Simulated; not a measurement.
## Hf2ScO2: competing structures

Level of theory: DFT PBE, scalar-relativistic, plane waves, PAW. All cells share a 420 eV cutoff and Γ-centred k meshes spaced at most about 0.3 Å⁻¹ (about 0.25 or finer for metals, 2π included). No spin polarisation.

The zero of energy is the elements' standard structures at the same level (O₂ as a molecule); no fitted shifts are applied.

These are static total energies at zero pressure. The comparison covers the computed candidates alone. These runs have no spin–orbit coupling, which can matter for Hf. In P-3m1, Immm an odd number of electrons in the primitive cell allows no gap without spin; a larger cell or a magnetic state could open one. A magnetic state wasn't ruled out in cells without spin, among them P-3m1, Immm.

Invented guesses were relaxed alike, and ends that match in structure were merged. ΔE counts from the first row. Coordination counts O atoms around Hf and Sc (those within 1.25 times the shortest such distance or 1.15 times the sum of covalent radii, 1.27 where that leaves under three). The ends were matched against large subsets of the Crystallography Open Database and the Materials Project, so a missing match doesn't prove that a structure is unreported.

```csv
#,reached from,type and space group,atoms,Å³/atom,coordination,ΔE (meV/atom),gap on mesh (eV),in databases
1,a cell proposed by chemical analogy,P6_3/mmc (No. 194),10,13.9,"Hf 3, Sc 6",0,0.00,no match
2,Na2ZrN2 type (P-3m1),P-3m1 (No. 164),5,13.8,"Hf 3, Sc 6",26,0.00,no match
3,a cell proposed by chemical analogy,Immm (No. 71),5,14.1,"Hf 4, Sc 4",185,0.00,no match
```

The lowest: Space group P6_3/mmc (No. 194), hexagonal, a = 3.189 Å, c = 15.776 Å. Around Hf lie 3 O at 2.30 Å, 9 Hf at 3.06–3.19 Å and 3 Sc at 3.29 Å; Sc has 6 O at 2.28 Å, 6 Sc at 3.19 Å and 6 Hf at 3.29 Å; O is surrounded by 3 Sc at 2.28 Å, 3 Hf at 2.30 Å and 1 O at 2.69 Å. Its energy over the elements is −2.14 eV/atom. It lies below the elements, which doesn't yet make it stable against other compounds or structures. An observed structure of this formula, if there is one, may be missing.

Space group P6_3/mmc (No. 194). a = 3.189 Å, b = 3.189 Å, c = 15.776 Å, α = 90.00°, β = 90.00°, γ = 120.00°
```
atom  site  symmetry       x       y       z
  Hf    4f       3m.  0.6667  0.3333  0.4226
  Sc    2c      -6m2  0.3333  0.6667  0.2500
   O    4e       3m.  0.0000  0.0000  0.3353
```

The second: Space group P-3m1 (No. 164), trigonal, a = 3.172 Å, c = 7.944 Å. Around Hf lie 3 O at 2.38 Å, 9 Hf at 3.11–3.17 Å and 3 Sc at 3.28 Å; Sc is surrounded by 6 O at 2.19 Å, 6 Sc at 3.17 Å and 6 Hf at 3.28 Å; O has 3 Sc at 2.19 Å and 3 Hf at 2.38 Å. Counting O atoms around Hf and Sc, the first and the second both have Hf 3, Sc 6. Cells relaxed within their symmetry can be saddle points. Some structure types and database cells were kept out of the candidates from the start, so a known form may be missing.
